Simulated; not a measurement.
Structure relaxation of SnSb

All numbers below come from an electronic-structure code, DFT PBE, scalar-relativistic, plane waves, PAW. Cutoff 420 eV, Γ-centred k mesh, Gaussian smearing, no spin polarisation in the final step.

SnSb was placed on the zinc blende structure type (F-43m, No. 216), with Sn in place of Zn, Sb in place of S, at a guessed volume.

```
Sn Sb
1.0
     0.00000    3.13236    3.13236
     3.13236    0.00000    3.13236
     3.13236    3.13236    0.00000
Sn Sb
1 1
Direct
  0.00000 0.00000 0.00000
  0.75000 0.75000 0.75000
```

Cell and atoms relax at zero pressure; the relaxation can't lower the symmetry of the start. After a coarse first stage the cell is made exact in the group found at 0.06 Å.

Formation energies are uncorrected and refer to the elements' standard structures at the same level.

Q: Describe the relaxed structure.

A: It keeps F-43m (No. 216). The result has the zinc blende structure. Conventional cell: a = 6.913 Å. Sn is coordinated by 4 Sb at 2.99 Å; around Sb lie 4 Sn at 2.99 Å.

```
Sn Sb
1.0
     0.00000    3.45636    3.45636
     3.45636    0.00000    3.45636
     3.45636    3.45636    0.00000
Sn Sb
1 1
Direct
  0.00000 0.00000 0.00000
  0.75000 0.75000 0.75000
```

Q: What are its volume, energy, density and gap?

A: The volume per atom is 41.29 Å³ and the density is 4.84 g/cm³. The energy over the elements is 0.18 eV/atom and the gap on the 14×14×14 mesh is 0 eV (a metal).

The final run used a 14×14×14 mesh on its 2-atom cell and 0.10 eV smearing. For metals, differences of a few meV/atom aren't resolved. Spin–orbit coupling is left out. A structure relaxed within its symmetry needn't be a true minimum.

Cost: 3 runs of about 1.2 core-minutes in all, on Arm Neoverse V2 (shared hosts).